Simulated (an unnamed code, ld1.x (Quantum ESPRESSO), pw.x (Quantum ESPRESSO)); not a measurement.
**Th: does the PAW potential hold in the solid?**

```json
{"Element": "Th (Z = 90)", "Generator": "ld1.x (Quantum ESPRESSO) 7.5", "Type": "PAW", "Functional": "PBEsol", "Relativity": "scalar-relativistic", "Frozen core": "[Xe] 4f14 5d10", "Valence charge": "12", "Reference configuration": "5f0 6s2 6p6 6d2 7s2 7p0", "Partial waves": "6s (bound): rcut 2.15, rcutus 2.50 bohr; 7s (bound): rcut 2.15, rcutus 2.50 bohr; 6p (bound): rcut 2.70, rcutus 3.15 bohr; 7p (bound, empty): rcut 2.70, rcutus 3.15 bohr; 6d (bound): rcut 3.15, rcutus 3.55 bohr; 6d channel at 2.95 Ry: rcut 3.15, rcutus 3.55 bohr; 5f (bound, empty): rcut 1.90, rcutus 2.25 bohr; 5f channel at 2.45 Ry: rcut 1.90, rcutus 2.25 bohr", "Local potential": "all-electron potential smoothed inside 2.90 bohr (lloc = -2)", "Core correction": "Bessel-smoothed model core inside 2.35 bohr", "Augmentation charge": "BESSEL, radius 1.75 bohr"}
```

Crystal test: bcc Th in pw.x 7.5, no spin, 12³ k-points, Fermi–Dirac smearing 0.01 Ry, cutoffs 40/320 Ry. The reference is all-electron LAPW (unnamed code) with the same functional, mesh and smearing; V0 and B0 come from Birch–Murnaghan fits to the pressures at five volumes. Errors are pseudo minus all-electron; Δ is the rms difference of the E(V) curves that follow from these fits, minima aligned, over ±6 % about the mean V0. Mesh and smearing are coarse, so the numbers serve the comparison and aren't converged zero-temperature values; the lattice is a test structure that the element need not adopt.

The all-electron pressure does not pass through zero within these volumes, so pressures are compared.

Question: How far does the potential miss the all-electron equation of state?

Answer: mean pressure error (GPa): +14.76. The largest radius (3.55 bohr) exceeds half the bond length (3.30 bohr), so the spheres overlap, which is one possible source of error among others. This is a poor potential for the solid. Atomic configuration tests: test run stopped at test 4 of 7 (negative rho), 3 before it not solved.

```
V (Å³/atom)  P all-electron (GPa)  P pseudo (GPa)
     31.235                 -0.52           17.37
     32.057                 -2.09           13.98
     32.879                 -3.48           11.06
     33.701                 -4.70            8.51
     34.523                 -5.77            6.31
```

Question: At the middle volume, how do free energy and pressure move when the wave cutoff is lowered (ecutrho held at 320 Ry)?

Answer:

```
cutoff (Ry)  shift of F (meV/atom)  shift of P (GPa)
         18                 +466.6             -5.69
         24                  +72.2             +1.02
         32                  +14.8             +0.25
```

The run at the middle volume (72 k-points, 44 iterations) took about 2.8 min on one core of a shared host (Neoverse-V1, 32 threads, 247 GiB, load 21).
